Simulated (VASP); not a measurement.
# TiB2: interstitial H from one void to a neighbouring one, part 4 of 5

Wanted: the minimum-energy path in TiB2 for this move: interstitial H from one void to a neighbouring one. The start is a cell from a database of measured crystal structures.

VASP 6.6.1, plane waves and PAW; the level of theory is named at each step.

So far. Step 3 (Relax the start): The run ended after 47 ionic steps, 0.733 eV below its first step, once the forces on the free atoms met EDIFFG = -0.05. Step 4 (Relax the end): The run ended after 6 ionic steps, 0.280 eV below its first step, once the forces on the free atoms met EDIFFG = -0.05.

## (5) Nudged elastic band

Level of this step: PBE; plane waves and PAW (Ti, B, H) (VASP).

Images on a straight line between the ends relax across the path, while springs keep them spaced along it.

INCAR reads:

```
SYSTEM = Ti8B16H
PREC = Normal
ENCUT = 320
EDIFF = 1E-05
NELM = 120
ISMEAR = 1
SIGMA = 0.15
LREAL = Auto
ALGO = Fast
GGA = PE
NBANDS = 60
LASPH = .TRUE.
LWAVE = .FALSE.
LCHARG = .FALSE.
IMAGES = 3
SPRING = -5
IBRION = 1
POTIM = 0.3
NSW = 60
EDIFFG = -0.05
ISYM = 0
ISIF = 0
```

POSCAR reads:

```
Ti8B16H
1.0
    6.0703708046      0.0000000000      0.0000000000
   -3.0351854024      5.2570953272      0.0000000000
    0.0000000000      0.0000000000      6.4421798352
Ti B H
8 16 1
Direct
    0.9999015370      0.9914061230      0.9901902426
    0.9998775656      0.9913723010      0.5095057390
    0.9996564253      0.4962461521      0.9989828554
    0.9996600438      0.4962545522      0.5005714279
    0.5000360480      0.9960800641      0.9990989891
    0.5001264895      0.9961249824      0.5004685236
    0.4992811627      0.4957670815      0.9991370976
    0.4993382628      0.4958666740      0.5005016643
    0.3375963434      0.1635570039      0.2497977784
    0.3348675934      0.1628716291      0.7498568691
    0.3321629351      0.6662610385      0.2497396921
    0.3333736741      0.6617167103      0.7498883551
    0.8218590149      0.1628064889      0.2496675375
    0.8331031243      0.1624801823      0.7497530645
    0.8326468361      0.6630718225      0.2498108355
    0.8323576372      0.6601212211      0.7498144627
    0.1767989591      0.3400153183      0.2497940540
    0.1671480173      0.3295338452      0.7497249354
    0.1658092835      0.8296764620      0.2497829170
    0.1678472033      0.8278849238      0.7496667611
    0.6663001006      0.3332574688      0.2497779367
    0.6668325269      0.3284050129      0.7499021898
    0.6609286664      0.8251814435      0.2496681754
    0.6653752819      0.8281226397      0.7499312664
    0.9986015266      0.0952948891      0.2500435839
```

KPOINTS reads:

```
Automatic mesh
0
Gamma
3 3 3
0 0 0
```

00/POSCAR reads:

```
Ti8B16H
1.0
    6.0703708046      0.0000000000      0.0000000000
   -3.0351854024      5.2570953272      0.0000000000
    0.0000000000      0.0000000000      6.4421798352
Ti B H
8 16 1
Direct
    0.9999015370      0.9914061230      0.9901902426
    0.9998775656      0.9913723010      0.5095057390
    0.9996564253      0.4962461521      0.9989828554
    0.9996600438      0.4962545522      0.5005714279
    0.5000360480      0.9960800641      0.9990989891
    0.5001264895      0.9961249824      0.5004685236
    0.4992811627      0.4957670815      0.9991370976
    0.4993382628      0.4958666740      0.5005016643
    0.3375963434      0.1635570039      0.2497977784
    0.3348675934      0.1628716291      0.7498568691
    0.3321629351      0.6662610385      0.2497396921
    0.3333736741      0.6617167103      0.7498883551
    0.8218590149      0.1628064889      0.2496675375
    0.8331031243      0.1624801823      0.7497530645
    0.8326468361      0.6630718225      0.2498108355
    0.8323576372      0.6601212211      0.7498144627
    0.1767989591      0.3400153183      0.2497940540
    0.1671480173      0.3295338452      0.7497249354
    0.1658092835      0.8296764620      0.2497829170
    0.1678472033      0.8278849238      0.7496667611
    0.6663001006      0.3332574688      0.2497779367
    0.6668325269      0.3284050129      0.7499021898
    0.6609286664      0.8251814435      0.2496681754
    0.6653752819      0.8281226397      0.7499312664
    0.9986015266      0.0952948891      0.2500435839
```

01/POSCAR reads:

```
Ti8B16H
1.0
    6.0703708046      0.0000000000      0.0000000000
   -3.0351854024      5.2570953272      0.0000000000
    0.0000000000      0.0000000000      6.4421798352
Ti B H
8 16 1
Direct
    0.9981039085      0.9924414644      0.9923648364
    1.0000949536      0.9934417959      0.5067816384
    0.9999219915      0.4971372833      0.9988712541
    0.9999088248      0.4970474420      0.5000346926
    0.5012232788      0.9960171353      0.9989668926
    0.5002448757      0.9969673624      0.5000318370
    0.5007409522      0.4988245478      0.9990551718
    0.4996574232      0.4968063336      0.5000374443
    0.3367113986      0.1642637933      0.2505089869
    0.3346226998      0.1637215787      0.7487950379
    0.3326070657      0.6662707248      0.2495726370
    0.3335079482      0.6628277053      0.7493184191
    0.8249487587      0.1637478292      0.2495940253
    0.8333699498      0.1634570470      0.7492833904
    0.8330179358      0.6638197949      0.2496586885
    0.8328208033      0.6616073580      0.7492313220
    0.1742526063      0.3385121630      0.2498810661
    0.1669674576      0.3306732447      0.7488896763
    0.1660028826      0.8300782513      0.2499666551
    0.1674818517      0.8286727294      0.7489067160
    0.6669578146      0.3333340520      0.2499799337
    0.6674371143      0.3297558481      0.7489193748
    0.6625537419      0.8271401569      0.2499477740
    0.6659027725      0.8293040307      0.7490473997
    1.0824865457      0.1132124803      0.1863834645
```

02/POSCAR reads:

```
Ti8B16H
1.0
    6.0703708046      0.0000000000      0.0000000000
   -3.0351854024      5.2570953272      0.0000000000
    0.0000000000      0.0000000000      6.4421798352
Ti B H
8 16 1
Direct
    0.9963062800      0.9934768059      0.9945394302
    1.0003123416      0.9955112908      0.5040575378
    1.0001875576      0.4980284146      0.9987596528
    1.0001576057      0.4978403318      0.4994979574
    0.5024105096      0.9959542064      0.9988347960
    0.5003632619      0.9978097424      0.4995951504
    0.5022007418      0.5018820140      0.9989732460
    0.4999765835      0.4977459933      0.4995732243
    0.3358264538      0.1649705827      0.2512201954
    0.3343778062      0.1645715282      0.7477332066
    0.3330511962      0.6662804111      0.2494055820
    0.3336422224      0.6639387002      0.7487484831
    0.8280385025      0.1646891694      0.2495205131
    0.8336367754      0.1644339116      0.7488137162
    0.8333890356      0.6645677674      0.2495065415
    0.8332839694      0.6630934950      0.7486481813
    0.1717062535      0.3370090077      0.2499680782
    0.1667868979      0.3318126442      0.7480544173
    0.1661964818      0.8304800406      0.2501503932
    0.1671165002      0.8294605349      0.7481466708
    0.6676155285      0.3334106352      0.2501819306
    0.6680417016      0.3311066833      0.7479365597
    0.6641788174      0.8290988703      0.2502273725
    0.6664302631      0.8304854216      0.7481635330
    1.1663715647      0.1311300716      0.1227233452
```

03/POSCAR reads:

```
Ti8B16H
1.0
    6.0703708046      0.0000000000      0.0000000000
   -3.0351854024      5.2570953272      0.0000000000
    0.0000000000      0.0000000000      6.4421798352
Ti B H
8 16 1
Direct
    0.9945086515      0.9945121474      0.9967140239
    1.0005297297      0.9975807858      0.5013334373
    1.0004531238      0.4989195458      0.9986480516
    1.0004063867      0.4986332216      0.4989612222
    0.5035977404      0.9958912776      0.9987026995
    0.5004816481      0.9986521224      0.4991584639
    0.5036605314      0.5049394803      0.9988913202
    0.5002957438      0.4986856530      0.4991090043
    0.3349415090      0.1656773721      0.2519314039
    0.3341329126      0.1654214778      0.7466713754
    0.3334953268      0.6662900974      0.2492385269
    0.3337764965      0.6650496952      0.7481785471
    0.8311282463      0.1656305096      0.2494470009
    0.8339036009      0.1654107763      0.7483440421
    0.8337601353      0.6653157398      0.2493543945
    0.8337471354      0.6645796320      0.7480650406
    0.1691599006      0.3355058524      0.2500550902
    0.1666063382      0.3329520438      0.7472191583
    0.1663900810      0.8308818300      0.2503341313
    0.1667511486      0.8302483404      0.7473866256
    0.6682732424      0.3334872183      0.2503839276
    0.6686462890      0.3324575184      0.7469537446
    0.6658038928      0.8310575837      0.2505069711
    0.6669577537      0.8316668126      0.7472796663
    1.2502565838      0.1490476628      0.0590632258
```

04/POSCAR reads:

```
Ti8B16H
1.0
    6.0703708046      0.0000000000      0.0000000000
   -3.0351854024      5.2570953272      0.0000000000
    0.0000000000      0.0000000000      6.4421798352
Ti B H
8 16 1
Direct
    0.9927110230      0.9955474888      0.9988886177
    1.0007471177      0.9996502807      0.4986093367
    1.0007186900      0.4998106770      0.9985364503
    1.0006551677      0.4994261114      0.4984244869
    0.5047849712      0.9958283488      0.9985706030
    0.5006000343      0.9994945024      0.4987217773
    0.5051203209      0.5079969466      0.9988093944
    0.5006149042      0.4996253126      0.4986447843
    0.3340565642      0.1663841615      0.2526426124
    0.3338880190      0.1662714274      0.7456095442
    0.3339394574      0.6662997837      0.2490714718
    0.3339107706      0.6661606902      0.7476086111
    0.8342179901      0.1665718499      0.2493734887
    0.8341704264      0.1663876410      0.7478743680
    0.8341312350      0.6660637122      0.2492022475
    0.8342103015      0.6660657689      0.7474818999
    0.1666135478      0.3340026971      0.2501421023
    0.1664257785      0.3340914433      0.7463838992
    0.1665836801      0.8312836193      0.2505178694
    0.1663857970      0.8310361460      0.7466265805
    0.6689309564      0.3335638015      0.2505859246
    0.6692508764      0.3338083536      0.7459709296
    0.6674289683      0.8330162971      0.2507865696
    0.6674852443      0.8328482036      0.7463957996
    1.3341416028      0.1669652540     -0.0045968936
```

The projector-augmented-wave data sets are Ti, B and H (PBE family, release 64).

Launch:

```bash
$ mpirun -np 3 vasp_std
```

What it wrote:

```text
[banner, memory and clock lines left out]
running    3 mpi-ranks, on    1 nodes
 each image running on    1 cores
 distrk:  each k-point on    1 cores,    1 groups
 distr:  one band on    1 cores,    1 groups

 POSCAR found type information on POSCAR TiB H
 01/POSCAR found :  3 types and      25 ions
 LDA part: xc-table for (Slater+PW92), standard interpolation
 POSCAR found type information on POSCAR TiB H
 00/POSCAR found :  3 types and      25 ions
 POSCAR found type information on POSCAR TiB H
 04/POSCAR found :  3 types and      25 ions
 POSCAR, INCAR and KPOINTS ok, starting setup
 FFT: planning ... GRIDC
 FFT: planning ... GRID_SOFT
 FFT: planning ... GRID
 WAVECAR not read
 entering main loop
       N       E                     dE             d eps       ncg     rms          rms(c)
DAV:   1     0.455049685817E+03    0.45505E+03   -0.20866E+04  1712   0.848E+02
DAV:   2    -0.133568565346E+03   -0.58862E+03   -0.55300E+03  1720   0.265E+02
DAV:   3    -0.229501396517E+03   -0.95933E+02   -0.93505E+02  2336   0.111E+02
DAV:   4    -0.233412083864E+03   -0.39107E+01   -0.38768E+01  2200   0.231E+01
DAV:   5    -0.233498881218E+03   -0.86797E-01   -0.86660E-01  2176   0.323E+00    0.656E+01
RMM:   6    -0.190780457317E+03    0.42718E+02   -0.16654E+02  1690   0.488E+01    0.944E+00
RMM:   7    -0.194304450567E+03   -0.35240E+01   -0.48205E+01  1709   0.193E+01    0.149E+01
RMM:   8    -0.194738028899E+03   -0.43358E+00   -0.53095E+00  1689   0.820E+00    0.106E+01
RMM:   9    -0.194744197319E+03   -0.61684E-02   -0.12981E+00  1699   0.382E+00    0.126E+01
RMM:  10    -0.199374661212E+03   -0.46305E+01   -0.14020E+01  2037   0.121E+01    0.138E+01
RMM:  11    -0.199643589553E+03   -0.26893E+00   -0.41383E-01  1685   0.207E+00    0.142E+01
RMM:  12    -0.196099918355E+03    0.35437E+01   -0.36705E+00  1963   0.689E+00    0.112E+01
RMM:  13    -0.194481116395E+03    0.16188E+01   -0.27889E+01  2487   0.182E+01    0.984E+00
RMM:  14    -0.195069634890E+03   -0.58852E+00   -0.85534E-01  1707   0.376E+00    0.107E+01
RMM:  15    -0.195066517156E+03    0.31177E-02   -0.27058E-01  1739   0.174E+00    0.865E+00
RMM:  16    -0.194991849020E+03    0.74668E-01   -0.41429E-02  1688   0.687E-01    0.798E+00
RMM:  17    -0.194603833292E+03    0.38802E+00   -0.18349E-01  1821   0.174E+00    0.649E+00
RMM:  18    -0.194067243459E+03    0.53659E+00   -0.10308E+00  2176   0.331E+00    0.446E+00
RMM:  19    -0.193939438025E+03    0.12781E+00   -0.21606E-01  1900   0.164E+00    0.391E+00
RMM:  20    -0.193889714318E+03    0.49724E-01   -0.13366E-01  1718   0.125E+00    0.343E+00
RMM:  21    -0.193884971445E+03    0.47429E-02   -0.53611E-02  1681   0.591E-01    0.335E+00
RMM:  22    -0.193882248087E+03    0.27234E-02   -0.86224E-03  1691   0.289E-01    0.310E+00
RMM:  23    -0.193882367378E+03   -0.11929E-03   -0.16810E-03  1681   0.173E-01    0.288E+00
RMM:  24    -0.193879480102E+03    0.28873E-02   -0.12306E-03  1680   0.176E-01    0.238E+00
RMM:  25    -0.193878521043E+03    0.95906E-03   -0.24209E-03  1680   0.162E-01    0.173E+00
RMM:  26    -0.193875650282E+03    0.28708E-02   -0.18569E-03  1687   0.208E-01    0.128E+00
RMM:  27    -0.193875118186E+03    0.53210E-03   -0.58074E-04  1685   0.807E-02    0.994E-01
RMM:  28    -0.193873852515E+03    0.12657E-02   -0.16980E-03  1868   0.140E-01    0.713E-01
RMM:  29    -0.193873439743E+03    0.41277E-03   -0.42671E-04  1680   0.850E-02    0.391E-01
RMM:  30    -0.193873123418E+03    0.31633E-03   -0.64672E-04  1820   0.771E-02    0.228E-01
RMM:  31    -0.193872968062E+03    0.15536E-03   -0.36758E-04  1726   0.657E-02    0.894E-02
RMM:  32    -0.193872924835E+03    0.43227E-04   -0.33160E-04  1798   0.477E-02    0.301E-02
RMM:  33    -0.193872925650E+03   -0.81495E-06   -0.29718E-05  1236   0.178E-02
   1 F= -.19387293E+03 E0= -.19387194E+03  d E =-.193873E+03
 BRION: g(F)=  0.129E+02 g(S)=  0.000E+00
 bond charge predicted
       N       E                     dE             d eps       ncg     rms          rms(c)
DAV:   1    -0.194572845034E+03   -0.69992E+00   -0.33572E+01  1744   0.189E+01    0.292E+00
RMM:   2    -0.194636738209E+03   -0.63893E-01   -0.18689E+00  1682   0.588E+00    0.397E+00
RMM:   3    -0.194521320863E+03    0.11542E+00   -0.33742E-01  1686   0.275E+00    0.174E+00
RMM:   4    -0.194508390126E+03    0.12931E-01   -0.13482E-01  1714   0.113E+00    0.511E-01
RMM:   5    -0.194507328582E+03    0.10615E-02   -0.28444E-02  1708   0.693E-01    0.190E-01
RMM:   6    -0.194506795335E+03    0.53325E-03   -0.78734E-03  1793   0.256E-01    0.122E-01
RMM:   7    -0.194506524724E+03    0.27061E-03   -0.23820E-03  1726   0.157E-01    0.469E-02
RMM:   8    -0.194506579869E+03   -0.55144E-04   -0.81903E-04  1754   0.910E-02    0.343E-02
RMM:   9    -0.194506575494E+03    0.43748E-05   -0.14818E-04  1690   0.503E-02    0.166E-02
RMM:  10    -0.194506570976E+03    0.45182E-05   -0.60740E-05  1590   0.286E-02
   2 F= -.19450657E+03 E0= -.19450638E+03  d E =-.633645E+00
[... from here on, the cycles between the ionic steps are left out ...]
   3 F= -.19464158E+03 E0= -.19464180E+03  d E =-.135009E+00
   4 F= -.19470006E+03 E0= -.19470050E+03  d E =-.584783E-01
   5 F= -.19477201E+03 E0= -.19477280E+03  d E =-.719551E-01
   6 F= -.19482446E+03 E0= -.19482557E+03  d E =-.524449E-01
   7 F= -.19484728E+03 E0= -.19484858E+03  d E =-.228239E-01
   8 F= -.19485066E+03 E0= -.19485206E+03  d E =-.338239E-02
   9 F= -.19484828E+03 E0= -.19484977E+03  d E =0.238066E-02
  10 F= -.19484424E+03 E0= -.19484579E+03  d E =0.404192E-02
  11 F= -.19484093E+03 E0= -.19484250E+03  d E =0.331307E-02
  12 F= -.19483890E+03 E0= -.19484049E+03  d E =0.202511E-02
  13 F= -.19483804E+03 E0= -.19483964E+03  d E =0.862001E-03
  14 F= -.19483801E+03 E0= -.19483960E+03  d E =0.316245E-04
  15 F= -.19483836E+03 E0= -.19483995E+03  d E =-.346537E-03
  16 F= -.19483927E+03 E0= -.19484085E+03  d E =-.908638E-03
  17 F= -.19484058E+03 E0= -.19484216E+03  d E =-.131703E-02
  18 F= -.19484022E+03 E0= -.19484180E+03  d E =0.362136E-03
  19 F= -.19483914E+03 E0= -.19484073E+03  d E =0.108438E-02
  20 F= -.19483935E+03 E0= -.19484093E+03  d E =-.211629E-03
  21 F= -.19483880E+03 E0= -.19484039E+03  d E =0.544118E-03
  22 F= -.19483993E+03 E0= -.19484150E+03  d E =-.112680E-02
  23 F= -.19483926E+03 E0= -.19484084E+03  d E =0.667305E-03
  24 F= -.19483994E+03 E0= -.19484151E+03  d E =-.672544E-03
  25 F= -.19484000E+03 E0= -.19484158E+03  d E =-.689225E-04
  26 F= -.19483924E+03 E0= -.19484083E+03  d E =0.760101E-03
  27 F= -.19483825E+03 E0= -.19483985E+03  d E =0.997482E-03
  28 F= -.19483817E+03 E0= -.19483978E+03  d E =0.795771E-04
  29 F= -.19483812E+03 E0= -.19483974E+03  d E =0.479764E-04
  30 F= -.19483827E+03 E0= -.19483990E+03  d E =-.153263E-03
  31 F= -.19483944E+03 E0= -.19484102E+03  d E =-.116955E-02
  32 F= -.19483932E+03 E0= -.19484090E+03  d E =0.121769E-03
  33 F= -.19484031E+03 E0= -.19484188E+03  d E =-.985195E-03
  34 F= -.19484172E+03 E0= -.19484329E+03  d E =-.141407E-02
  35 F= -.19484313E+03 E0= -.19484470E+03  d E =-.140915E-02
  36 F= -.19484786E+03 E0= -.19484941E+03  d E =-.473571E-02
  37 F= -.19484675E+03 E0= -.19484829E+03  d E =0.111862E-02
  38 F= -.19485111E+03 E0= -.19485264E+03  d E =-.436438E-02
  39 F= -.19485694E+03 E0= -.19485843E+03  d E =-.582559E-02
  40 F= -.19486082E+03 E0= -.19486230E+03  d E =-.388790E-02
  41 F= -.19485801E+03 E0= -.19485950E+03  d E =0.281319E-02
  42 F= -.19486345E+03 E0= -.19486491E+03  d E =-.544453E-02
  43 F= -.19485664E+03 E0= -.19485813E+03  d E =0.681719E-02
  44 F= -.19486090E+03 E0= -.19486237E+03  d E =-.426543E-02
  45 F= -.19485296E+03 E0= -.19485447E+03  d E =0.794726E-02
  46 F= -.19485203E+03 E0= -.19485355E+03  d E =0.922867E-03
  47 F= -.19485692E+03 E0= -.19485841E+03  d E =-.488205E-02
  48 F= -.19486703E+03 E0= -.19486847E+03  d E =-.101117E-01
  49 F= -.19487010E+03 E0= -.19487151E+03  d E =-.307191E-02
  50 F= -.19487289E+03 E0= -.19487428E+03  d E =-.279247E-02
  51 F= -.19487294E+03 E0= -.19487433E+03  d E =-.492503E-04
  52 F= -.19487093E+03 E0= -.19487235E+03  d E =0.200693E-02
  53 F= -.19486970E+03 E0= -.19487112E+03  d E =0.123832E-02
  54 F= -.19486354E+03 E0= -.19486501E+03  d E =0.615402E-02
 BRION: g(F)=  0.290E-02 g(S)=  0.000E+00 retain N=  2 mean eig= 2.87
 eig:   0.219  5.516
 bond charge predicted
       N       E                     dE             d eps       ncg     rms          rms(c)
DAV:   1    -0.194873081148E+03   -0.95443E-02   -0.63368E-01  1680   0.295E+00    0.113E-01
RMM:   2    -0.194873173504E+03   -0.92357E-04   -0.71854E-03  1680   0.433E-01    0.120E-01
RMM:   3    -0.194873111993E+03    0.61512E-04   -0.16621E-03  1684   0.168E-01    0.588E-02
RMM:   4    -0.194872992179E+03    0.11981E-03   -0.99164E-04  1682   0.103E-01    0.243E-02
RMM:   5    -0.194873003127E+03   -0.10948E-04   -0.17970E-04  1774   0.508E-02    0.127E-02
RMM:   6    -0.194873004050E+03   -0.92337E-06   -0.38416E-05  1331   0.199E-02
  55 F= -.19487300E+03 E0= -.19487439E+03  d E =-.946284E-02
 BRION: g(F)=  0.211E-02 g(S)=  0.000E+00 retain N=  1 mean eig= 0.35
 eig:   0.348
 reached required accuracy - stopping structural energy minimisation
```

Elapsed: 21 min, on 3 MPI ranks of Intel Xeon Platinum 8488C (Sapphire Rapids), shared host; peak memory 0.57 GiB; 64 min of CPU time.

[end of part 4 of 5]

[Lines on the potential files, build, host, timing and source positions are cut from VASP's logs without a mark.]

[Logs are printed without paths, hosts, clocks, repeated set-up lines and the standing remarks that a program may print on its own settings, such as how far it seeks lower states.]

[Hosts, paths, dates, database ids (printed as entryN), source tags and the programs' standing remarks are cut or masked in the printed files.]

[Runs that stopped without an error message from VASP are left out.]
